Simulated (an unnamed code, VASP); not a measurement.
One calculation of SrTe, two programs

```
Sr Te
1.0
     0.00000    3.63380    3.63380
     3.63380    0.00000    3.63380
     3.63380    3.63380    0.00000
Sr Te
1 1
Direct
  0.00000 0.00000 0.00000
  0.25000 0.25000 0.25000
```

Alike in both runs: task single point; functional PBEsol; k mesh 6 × 6 × 6; occupations gaussian, width 0.02 eV; no spin polarisation.

|  | VASP | unnamed code |
| --- | --- | --- |
| version | VASP 6.6.1 | unnamed code |
| potentials or method | VASP PAW PBE potentials, release 64 (Sr_sv, Te) | scalar-relativistic, plane waves, PAW |
| plane-wave cutoff (eV) | 520 | 420 |
| valence electrons in the cell | 16 | 26 |

```csv
,VASP,unnamed code,unnamed code less VASP
gap on the k mesh at the Fermi level (eV),2.79,2.79,-0.003
least direct gap on the mesh (eV),3.00,2.99,-0.005
pressure (GPa),1.1,1.0,-0.10
```

The functional is the same, so the differences come from potentials, cutoffs and numerics. The two sets of potentials don't hold the same shells in valence.

Caveats: the PAW data sets were made with another functional, which shifts forces and pressure a little (VASP); spin-orbit coupling is left out, which moves the levels of the heavy elements. PBEsol gaps usually lie below the measured ones, often by a third to a half. A k mesh can miss the band edges.

Time and hardware:

- unnamed code: 5.2 s of wall time on 1 thread (processor not recorded), started by `dft run input.yaml --threads 1 --pin off --max-ram 1228MiB --backend cpu --events-out ev --progress --plain --runs-dir out`.

Each run was timed once on a host shared with other jobs, which can slow it. A run may also have computed things that aren't shown. The unnamed code was a development build. These times show the scale of the cost.
